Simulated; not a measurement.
**ZnS: gaps at several levels of theory**

Aim: the gap, band edges and levels at named points of ZnS.

Program: the unnamed code. Level of theory: DFT PBEsol, scalar-relativistic, plane waves, PAW, unless a step's input says otherwise. These are calculated values, not measurements.

That is the level of the relaxation; later steps name their own.

**Experimental background.**

From a printed reference work, monograph, for a bulk crystal of ZnS at 4 K: band gap 3.911 eV (direct).

How close the calculation comes is told below.

## Step 1: The system as given

It takes space group P6_3mc (No. 186, hexagonal). The conventional cell has a = 3.781 Å, b = 3.781 Å, c = 6.207 Å, α = 90.00°, β = 90.00°, γ = 120.00°. Zn (site symmetry 3m) is surrounded by 4 S at 2.32 Å. Around S (site symmetry 3m) lie 4 Zn at 2.32 Å.

As a file:

```cif
data_structure
_symmetry_space_group_name_H-M 'P 1'
_symmetry_Int_Tables_number 1
_cell_length_a 3.7814
_cell_length_b 3.7814
_cell_length_c 6.2074
_cell_angle_alpha 90.000
_cell_angle_beta 90.000
_cell_angle_gamma 120.000
_cell_volume 76.87
loop_
_atom_site_label
_atom_site_type_symbol
_atom_site_fract_x
_atom_site_fract_y
_atom_site_fract_z
_atom_site_occupancy
Zn1 Zn 0.33333 0.66667 0.50244 1
Zn2 Zn 0.66667 0.33333 0.00244 1
S1 S 0.66667 0.33333 0.37657 1
S2 S 0.33333 0.66667 0.87657 1
```

This cell was relaxed beforehand with the same method: volume 19.22 Å³/atom, gap on the mesh 2.16 eV.

## Step 2: The run at PBEsol on the hybrid's mesh

Input file input.yaml:

```yaml
crystal:
  lattice:
    - [3.7813979448, 2.8e-09, 0.0]
    - [-1.8906989749, 3.2747866806, 0.0]
    - [0.0, 0.0, 6.2074428173]
  atoms:
    - { symbol: Zn, position: [0.3333333333, 0.6666666667, 0.5024422975] }
    - { symbol: Zn, position: [0.6666666667, 0.3333333333, 0.0024422975] }
    - { symbol: S, position: [0.6666666667, 0.3333333333, 0.3765677025] }
    - { symbol: S, position: [0.3333333333, 0.6666666667, 0.8765677025] }
basis:
  ecutwfc: 420
kpoints:
  mp_grid: { grid: [6, 6, 4] }
  band_path:
    path:
      - [0.0, 0.0, 0.0]
      - [0.5, 0.0, 0.0]
      - [0.3333333333, 0.3333333333, 0.0]
      - [0.0, 0.0, 0.5]
      - [0.5, 0.0, 0.5]
      - [0.3333333333, 0.3333333333, 0.5]
    npoints: 1
hamiltonian:
  xc: pbesol
scf:
  occupations: { method: gaussian, width: 0.02 }
  n_extra_bands: 5
output:
  forces: true
  stress: true
  eigenvalues: true
```

Run with:

```bash
$ dft run input.yaml --threads 2 --pin off --max-ram 5120MiB --backend cpu --events-out ev --progress --plain --runs-dir out
```

Log:

```text
Warning: RAYON_NUM_THREADS=2 ignored (pool sized by the plan → 2); use --threads N
scf.n_extra_bands = 5 over 18 filled bands (N_el = 36.0): the run solves 23 bands
Engine: dft, x86_64-unknown-linux-gnu
Pseudopotentials: kind: paw
Pseudopotential: Zn, paw, valence charge 12, recommended cutoff 420 eV (normal), Zn.paw
Pseudopotential: S, paw, valence charge 6, recommended cutoff 420 eV (normal), S.paw
Functional definition: PBEsol
  exchange = pbesol_x
  correlation = pbesol_c
Crystal: 4 atoms, lattice volume = 76.868 Å³
Basis set: ecut = 420 eV, 1521 PW (Γ), exchange–correlation on 54×54×90 points (8 copies of the dense FFT grid, shifted against one another)
Bands: 23, of which v1, the nominal top of the filled ones, is band 18 counted from 1 (17 counted from 0)
Symmetry: 12 space group operations
Space group: P63mc (ITA 186), of the structure as read, at distance tolerance 4.3e-5 Å
k-points: 21 of 144 (time reversal used)
Non-local potential: Zn, projectors of the file, l = 0: 2, l = 1: 2, l = 2: 3, l = 3: 1
Non-local potential: S, projectors of the file, l = 0: 2, l = 1: 2, l = 2: 2
PAW form: soft (Blöchl's): semilocal exchange-correlation on the pseudo side does not see the compensation charge
PAW frozen core: Zn, regenerated for the run's functional, and the local potential with it (the file was generated under x = pbe(κ = 0.804, μ = 0.2195149727645171), c = pbe(β = 0.06672455060314922))
PAW frozen core: S, regenerated for the run's functional, and the local potential with it (the file was generated under x = pbe(κ = 0.804, μ = 0.2195149727645171), c = pbe(β = 0.06672455060314922))
PAW one-centre angular grid: Zn, 590 points (default); XC on 64 Gauss nodes
PAW one-centre angular grid: S, 110 points (default); XC on 64 Gauss nodes
Initial density: superposition of atomic densities (neutral atoms: chi_scale 0, normalization atom), corrected by the library's trained network
Initial wavefunctions: pseudopotential atomic-orbital guess
Functional: x = pbesol(κ = 0.804, μ = 0.12345679012345678), c = pbesol(β = 0.046)
SCF iter   1: F=—  HF=-8334.874627 eV  |F-HF|=—  |Δ(HF+E_count)|=         —  Δρ=5.33e-3  dr2=2.45e-2  ethr=1.77e-3  ⟨swp⟩=6.5  Hψ=2433  notcnv=0
preconditioner: auto → Resta (q_TF=auto, 2.404 Å⁻¹)  ε∞=6.3  [insulator: Δε(μ)=2.106 eV  Ē_g=11.065 eV  σ=0.020 eV  W_gap=1.00  n_scr=22 (ndim 8)  ℏωp=25.4 eV  f_vac=0.035  D(μ)=0.00/eV (n_scr^D=0)  ε∞_Penn≈6.3]
SCF iter   2: F=—  HF=-8334.868312 eV  |F-HF|=—  |Δ(HF+E_count)|=   6.31e-3  Δρ=2.00e-3  dr2=5.21e-3  ethr=6.82e-5  ⟨swp⟩=2.6  Hψ=1055  notcnv=0  defer=21
SCF iter   3: F=—  HF=-8334.867358 eV  |F-HF|=—  |Δ(HF+E_count)|=   9.54e-4  Δρ=1.52e-3  dr2=1.18e-3  ethr=1.45e-5  ⟨swp⟩=2.0  Hψ=896  notcnv=0  defer=21
SCF iter   4: F=—  HF=-8334.866889 eV  |F-HF|=—  |Δ(HF+E_count)|=   4.69e-4  Δρ=3.78e-4  dr2=1.06e-4  ethr=3.27e-6  ⟨swp⟩=2.0  Hψ=837  notcnv=0  defer=21
SCF iter   5: F=—  HF=-8334.866938 eV  |F-HF|=—  |Δ(HF+E_count)|=   4.89e-5  Δρ=8.87e-5  dr2=9.79e-6  ethr=2.93e-7  ⟨swp⟩=2.9  Hψ=849  notcnv=0  defer=21
SCF iter   6: F=—  HF=-8334.866913 eV  |F-HF|=—  |Δ(HF+E_count)|=   2.53e-5  Δρ=4.13e-5  dr2=1.05e-6  ethr=2.72e-8  ⟨swp⟩=2.0  Hψ=840  notcnv=0  defer=21
SCF iter   7: F=-8334.866914 eV  HF=-8334.866914 eV  |F-HF|=6.12e-8  |Δ(HF+E_count)|=   1.01e-6  Δρ=6.79e-6  dr2=4.90e-8  ethr=2.78e-10  ⟨swp⟩=6.6  Hψ=2395  notcnv=0
SCF 1 converged in 7 iterations: F = -8334.866914 eV  dr2 = 4.90e-8
NSCF: frozen V_eff on 6 k-points
SCF converged after 7 iterations
Free energy (F): -8334.866914 eV
Harris-Foulkes:  -8334.866914 eV  (|F-HF|=6.12e-8)
Internal energy: -8334.866914 eV  (E = F + TS)
E sigma→0 (E₀):  -8334.866914 eV
Fermi energy:    7.132332 eV
--- Per-component energies (eV) ---
  E_band       = 14.543941
  E_kinetic    = 477.381892
  E_local      = -4055.171684  (includes V_loc(G=0)·N_el)
  E_nonlocal   = 1287.794832
  E_hartree    = 1693.615303
  E_xc         = -464.276151
  E_vxc        = -280.694971  (∫ρ·V_xc dr)
  E_paw        = -4750.132491  (= ΣΔE_a)
  E_vpaw       = -802.003565  (= ΣTr[D̂ρ^β])
  E_aug_tail   = -0.000741  (compensation charges beyond the density's cutoff)
  E_ewald      = -2525.796483
  E_core_change = 1.718608  (= ΣΔE_core)
  E_smearing   = -0.000000  (= −TS)
  E_closure    = -0.000000  (closes the sum)
  Σ components = -8334.866914   (vs F -8334.866914, Δ=0.00e0)
--- Forces (eV/Å), atoms counted from 1 ---
  atom   1  Zn    -0.00000000    -0.00000000     0.00072751
  atom   2  Zn     0.00000000     0.00000000     0.00072751
  atom   3  S      0.00000000     0.00000000    -0.00071870
  atom   4  S     -0.00000000    -0.00000000    -0.00071870
  max |Σ_I F_I| component: 1.76e-5 eV/Å
--- Stress (GPa, compression-positive) ---
        0.064288       0.000000       0.000000
       -0.000000       0.064288       0.000000
        0.000000       0.000000       0.008165
  P = ⅓ Tr σ = 0.0456 GPa (0.456 kbar)
--- Band table (eV; the first three rows and the last of 21) ---
  k-point 0: bands = ["-7.3155", "-6.3176", "-0.4391", "-0.4223", "-0.4223", "-0.3364", "-0.3364", "0.0450", "0.0450", "0.1285", "0.1285", "0.2709", "0.5015", "5.1168", "5.1168", "5.9641", "6.0545", "6.0545", "8.2101", "9.0747", "12.2263", "12.2263", "12.4729"]
  k-point 1: bands = ["-7.1903", "-6.4895", "-0.4495", "-0.4138", "-0.4138", "-0.3533", "-0.3533", "-0.2240", "0.0605", "0.0605", "0.1196", "0.1196", "1.5214", "4.8255", "5.2434", "5.2434", "5.9049", "5.9049", "9.1298", "9.2294", "12.1700", "12.3217", "12.3217"]
  k-point 2: bands = ["-6.8627", "-6.8627", "-0.4279", "-0.4279", "-0.3877", "-0.3877", "-0.3877", "-0.3877", "0.0932", "0.0932", "0.0932", "0.0932", "3.0840", "3.0840", "5.5628", "5.5628", "5.5628", "5.5628", "9.5535", "9.5535", "12.6856", "12.6856", "12.6856"]
  k-point 20: bands = ["-6.0513", "-6.0513", "-0.3063", "-0.3063", "-0.2608", "-0.2608", "-0.0365", "-0.0365", "0.0448", "0.0448", "0.4417", "0.4417", "1.1473", "1.1473", "2.8495", "2.8495", "4.6302", "4.6302", "10.4544", "10.4544", "12.2133", "12.2133", "13.3904"]
```

Run time: 3.2 s. Hardware: 2 threads of Intel Xeon at 2.70GHz, shared host; peak memory 0.35 GiB.

Levels at named points, in eV from the top of the last band filled by count:

```tsv
point	band 16	band 17	band 18	band 19	band 20	band 21
Γ	-0.09	0.00	0.00	2.16	3.02	6.17
M	-2.35	-1.79	-0.93	3.51	4.19	4.95
K	-2.45	-2.45	-2.20	4.02	5.93	5.93
A	-0.49	-0.49	-0.49	3.50	3.50	6.63
L	-1.72	-1.69	-1.69	3.40	3.40	5.08
H	-3.20	-1.42	-1.42	4.40	4.40	6.16
```

## Step 3: Levels with HSE06

Changes to input.yaml since step 2:

```diff
@@ -24,9 +24,7 @@
 hamiltonian:
-  xc: pbesol
+  xc: hse06
 scf:
-  occupations: { method: gaussian, width: 0.02 }
+  occupations: { method: fixed }
   n_extra_bands: 5
 output:
-  forces: true
-  stress: true
   eigenvalues: true
```

Run with:

```bash
$ dft run input.yaml --threads 2 --pin off --max-ram 5120MiB --backend cpu --events-out ev --progress --plain --runs-dir out
```

Log:

```text
Warning: RAYON_NUM_THREADS=2 ignored (pool sized by the plan → 2); use --threads N
scf.n_extra_bands = 5 over 18 filled bands (N_el = 36.0): the run solves 23 bands
[... 4 set-up lines as earlier in the session ...]
Functional definition: HSE06
  parameter a = 0.25
  parameter omega = 0.11/bohr
  exchange = pbe_x - a*pbe_x_sr(omega) + a*exact_x_sr(omega)
  correlation = pbe_c
davidson cushion auto → on  (no smearing: the cushion is to keep the highest requested band from converging to the state above it; pin scf.eigensolver.cushion to override)
Crystal: 4 atoms, lattice volume = 76.868 Å³
Basis set: ecut = 420 eV, 1521 PW (Γ)
Bands: 23, of which v1, the nominal top of the filled ones, is band 18 counted from 1 (17 counted from 0)
[... 2 set-up lines as earlier in the session ...]
k-points: 21 of 144 (time reversal used)
[... 9 set-up lines as earlier in the session ...]
Functional: x = pbe(κ = 0.804, μ = 0.2195149727645171), c = pbe(β = 0.06672455060314922), warm-up for x = pbe(κ = 0.804, μ = 0.2195149727645171) + 0.25 (exact − pbe) at short range (hse, ω = 0.20786987370883472 Å⁻¹), c = pbe(β = 0.06672455060314922); HSE06 as pw.x's `hse` composes it (authors' and Libxc's form: `xc: wpbeh`)
SCF iter   1: F=—  HF=-8445.409979 eV  |F-HF|=—  |Δ(HF+E_count)|=         —  Δρ=1.59e-3  dr2=1.68e-3  ethr=1.77e-3  ⟨swp⟩=9.8  Hψ=2648  notcnv=0
preconditioner: auto → none  [insulator: Δε(μ)=2.298 eV  Ē_g=11.206 eV  n_scr=22 (ndim 8)  ℏωp=25.4 eV  f_vac=0.035]
SCF iter   2: F=—  HF=-8445.410741 eV  |F-HF|=—  |Δ(HF+E_count)|=   7.62e-4  Δρ=1.27e-3  dr2=7.27e-4  ethr=4.67e-6  ⟨swp⟩=4.4  Hψ=1975  notcnv=0  defer=2
iter 3 solved again at ethr=4.67e-8 eV; its pass at ethr=2.02e-6 eV (dr2=1.68e-5 eV) is discarded
SCF iter   3: F=-8445.410531 eV  HF=-8445.410453 eV  |F-HF|=7.79e-5  |Δ(HF+E_count)|=   2.88e-4  Δρ=2.05e-4  dr2=1.79e-5  ethr=4.67e-8  ⟨swp⟩=3.4  Hψ=2612  notcnv=0  defer=1
SCF 1 stopped early in 3 iterations: F = -8445.410531 eV  dr2 = 1.79e-5
Initial density: handed on by an earlier stage of this run
Initial wavefunctions: those handed on with the density
Functional: x = pbe(κ = 0.804, μ = 0.2195149727645171) + 0.25 (exact − pbe) at short range (hse, ω = 0.20786987370883472 Å⁻¹), c = pbe(β = 0.06672455060314922); HSE06 as pw.x's `hse` composes it (authors' and Libxc's form: `xc: wpbeh`)
Exchange kernel: α = 0.2500, screened, ω = 0.2079 Å⁻¹, Wigner–Seitz truncation, v(0) = 1046.5657 eV·Å³, q-mesh 6×6×4, nearest image of the exchange supercell L = 22.69 Å, pair-density grid 18×18×30, without the augmentation charges, whose exchange is taken in its separable form by FFT convolution over the k-point mesh (sized by the pseudopotential files, 24×24×45 at the most), smooth part of the exact exchange by density-matrix convolution
Frozen-core exchange: fock
SCF iter   1: F=—  HF=-8446.821301 eV  |F-HF|=—  |Δ(HF+E_count)|=         —  Δρ=2.22e-2  dr2=1.98e-1  ethr=4.98e-7  ⟨swp⟩=8.6  Hψ=3419  notcnv=0
preconditioner: auto → none  [insulator: Δε(μ)=3.508 eV  Ē_g=13.776 eV  n_scr=22 (ndim 8)  ℏωp=25.4 eV  f_vac=0.036]
SCF iter   2: F=—  HF=-8446.766624 eV  |F-HF|=—  |Δ(HF+E_count)|=   5.47e-2  Δρ=3.59e-3  dr2=1.34e-2  ethr=4.98e-7  ⟨swp⟩=6.0  Hψ=2570  notcnv=0
SCF iter   3: F=—  HF=-8446.753255 eV  |F-HF|=—  |Δ(HF+E_count)|=   1.34e-2  Δρ=3.29e-3  dr2=5.58e-3  ethr=4.98e-7  ⟨swp⟩=5.0  Hψ=2248  notcnv=0
SCF iter   4: F=—  HF=-8446.753019 eV  |F-HF|=—  |Δ(HF+E_count)|=   2.36e-4  Δρ=5.26e-4  dr2=2.43e-3  ethr=4.98e-7  ⟨swp⟩=4.0  Hψ=1753  notcnv=0
SCF iter   5: F=—  HF=-8446.773068 eV  |F-HF|=—  |Δ(HF+E_count)|=   2.00e-2  Δρ=2.11e-3  dr2=1.75e-3  ethr=3.89e-7  ⟨swp⟩=5.3  Hψ=2211  notcnv=0  defer=1
SCF iter   6: F=—  HF=-8446.772419 eV  |F-HF|=—  |Δ(HF+E_count)|=   6.49e-4  Δρ=1.34e-4  dr2=5.07e-5  ethr=3.89e-7  ⟨swp⟩=4.0  Hψ=1781  notcnv=0
SCF iter   7: F=—  HF=-8446.772720 eV  |F-HF|=—  |Δ(HF+E_count)|=   3.01e-4  Δρ=2.68e-4  dr2=3.21e-5  ethr=2.11e-8  ⟨swp⟩=5.2  Hψ=1955  notcnv=0
SCF iter   8: F=-8446.772709 eV  HF=-8446.772709 eV  |F-HF|=5.00e-8  |Δ(HF+E_count)|=   1.11e-5  Δρ=1.42e-5  dr2=1.53e-6  ethr=2.11e-8  ⟨swp⟩=4.0  Hψ=1718  notcnv=0
SCF 2 stopped early in 8 iterations: F = -8446.772709 eV  dr2 = 1.53e-6
hybrid outer 1: dexx = +2.141e-2 eV, tail = 7.67e-5 eV
Exchange kernel: α = 0.2500, screened, ω = 0.2079 Å⁻¹, Wigner–Seitz truncation, v(0) = 1046.5657 eV·Å³, q-mesh 6×6×4, nearest image of the exchange supercell L = 22.69 Å, pair-density grid 18×18×30, without the augmentation charges, whose exchange is taken in its separable form by FFT convolution over the k-point mesh (sized by the pseudopotential files, 24×24×45 at the most), smooth part of the exact exchange by density-matrix convolution
Frozen-core exchange: fock
SCF iter   1: F=—  HF=-8446.771556 eV  |F-HF|=—  |Δ(HF+E_count)|=         —  Δρ=1.05e-4  dr2=5.83e-6  ethr=1.07e-6  ⟨swp⟩=2.8  Hψ=1103  notcnv=0
preconditioner: auto → none  [insulator: Δε(μ)=3.533 eV  Ē_g=13.494 eV  n_scr=22 (ndim 8)  ℏωp=25.4 eV  f_vac=0.038]
iter 2 solved again at ethr=1.37e-10 eV; its pass at ethr=1.33e-8 eV (dr2=4.94e-8 eV) is discarded
SCF iter   2: F=—  HF=-8446.771555 eV  |F-HF|=—  |Δ(HF+E_count)|=   5.65e-7  Δρ=1.30e-5  dr2=7.13e-7  ethr=1.37e-10  ⟨swp⟩=3.0  Hψ=2839  notcnv=0
SCF iter   3: F=—  HF=-8446.771560 eV  |F-HF|=—  |Δ(HF+E_count)|=   4.41e-6  Δρ=1.95e-5  dr2=1.82e-7  ethr=1.36e-10  ⟨swp⟩=5.0  Hψ=2049  notcnv=0
SCF iter   4: F=-8446.771560 eV  HF=-8446.771560 eV  |F-HF|=2.54e-9  |Δ(HF+E_count)|=   8.06e-8  Δρ=2.02e-6  dr2=3.58e-8  ethr=1.36e-10  ⟨swp⟩=4.0  Hψ=1709  notcnv=0
SCF 3 converged in 4 iterations: F = -8446.771560 eV  dr2 = 3.58e-8
hybrid outer 2: dexx = +2.162e-6 eV, tail = 1.01e-7 eV, Δε = 3.41e-3 eV (about 1.38e-4 eV left of the loop's levels)
the search or the solves at the SCF's close seem to have found levels that the self-consistency loop had missed (the run counts 3). By its estimate they hold under 1e-12 electrons; where the run keeps them, the occupations were computed again with them
NSCF: frozen V_eff on 6 k-points
hybrid SCF converged: 2 outer / 12 inner (+3 warm-up), last move |dexx| = 2.16e-6 eV, tail = 1.01e-7 eV
Stability not checked: this state was not tested for a lower state beside it, because the functional holds exact exchange (a hybrid, or Hartree-Fock), whose exchange loop this test does not read (fock_operator; see scf.lower_state_search)
Free energy (F): -8446.771557 eV
Frozen-core exchange: fock
Harris-Foulkes:  -8446.771557 eV  (|F-HF|=2.54e-9)
Internal energy: -8446.771557 eV  (E = F + TS)
E sigma→0 (E₀):  -8446.771557 eV
Fermi energy:    5.417626 eV
--- Per-component energies (eV) ---
  E_band       = -45.004882
  E_kinetic    = 477.143986
  E_local      = -4073.953723  (includes V_loc(G=0)·N_el)
  E_nonlocal   = 1294.281487
  E_hartree    = 1715.161504
  E_xc         = -373.977717
  E_vxc        = -224.391639  (∫ρ·V_xc dr)
  E_exx        = -106.565675  (= α·E_x^exact, valence–valence)
  E_paw        = -4854.158822  (= ΣΔE_a)
  E_vpaw       = -735.276717  (= ΣTr[D̂ρ^β])
  E_aug_tail   = -0.000750  (compensation charges beyond the density's cutoff)
  E_ewald      = -2525.796483
  E_core_change = 1.094637  (= ΣΔE_core)
  E_smearing   = -0.000000  (= −TS)
  E_closure    = -0.000000  (closes the sum)
  Σ components = -8446.771557   (vs F -8446.771557, Δ=-1.82e-12)
--- Band table (eV; the first three rows and the last of 21) ---
  k-point 0: bands = ["-9.1225", "-8.0820", "-2.5898", "-2.5743", "-2.5743", "-2.4929", "-2.4929", "-2.1612", "-2.1612", "-2.0891", "-2.0891", "-1.8797", "-0.4012", "4.4337", "4.4337", "5.3267", "5.4176", "5.4176", "8.9507", "9.8057", "13.0007", "13.0007", "13.2614"]
  k-point 1: bands = ["-8.9896", "-8.2574", "-2.5780", "-2.5657", "-2.5657", "-2.5083", "-2.5083", "-2.2116", "-2.1481", "-2.1481", "-2.0970", "-2.0970", "0.4958", "4.1889", "4.5671", "4.5671", "5.2615", "5.2615", "9.8428", "9.9726", "12.9447", "13.0891", "13.0891"]
  k-point 2: bands = ["-8.6445", "-8.6445", "-2.5404", "-2.5404", "-2.5404", "-2.5404", "-2.4921", "-2.4921", "-2.1200", "-2.1200", "-2.1200", "-2.1200", "2.2512", "2.2512", "4.9030", "4.9030", "4.9030", "4.9030", "10.3180", "10.3180", "13.4595", "13.4595", "13.4595"]
  k-point 20: bands = ["-7.8083", "-7.8083", "-2.4216", "-2.4216", "-2.4029", "-2.4029", "-2.1903", "-2.1903", "-2.1618", "-2.1618", "-1.7241", "-1.7241", "0.2139", "0.2139", "2.0312", "2.0312", "3.9381", "3.9381", "11.1886", "11.1886", "12.8702", "12.8702", "14.3237"]
```

Wall time 2.2 min (2 threads of Intel Xeon at 2.70GHz, shared host); peak memory 2 GiB.

Levels at named points, in eV from the top of the last band filled by count:

```tsv
point	band 16	band 17	band 18	band 19	band 20	band 21
Γ	-0.09	0.00	0.00	3.53	4.39	7.58
M	-2.45	-1.86	-0.97	4.77	5.60	6.15
K	-2.57	-2.57	-2.34	5.20	7.50	7.50
A	-0.51	-0.51	-0.51	4.90	4.90	8.04
L	-1.79	-1.77	-1.77	4.68	4.68	6.40
H	-3.39	-1.48	-1.48	5.77	5.77	7.45
```

## Step 4: All levels side by side

```tsv
level	k mesh	gap (eV)	least direct gap (eV)	top at	bottom at	CPU time (s)
PBEsol on the hybrid's mesh	6×6×4	2.16	2.16	Γ	Γ	5.6
HSE06	6×6×4	3.53	3.53	Γ	Γ	250
```

Gaps are by band count over the mesh and the named points; a gap of 0 means that the bands overlap or touch.

## Step 5: What came out

| quantity | value |
| --- | --- |
| gap, HSE06 | 3.53 eV, direct |

**Reading.** At HSE06 the gap is 3.53 eV, from Γ to Γ. Against the measured gap of ZnS, 3.911 eV (direct; 4 K; a printed reference work, monograph), the calculated 3.53 eV is off by -0.38 eV. That is HSE06, the nearest rung, at the geometry relaxed with PBEsol, without temperature or excitons.
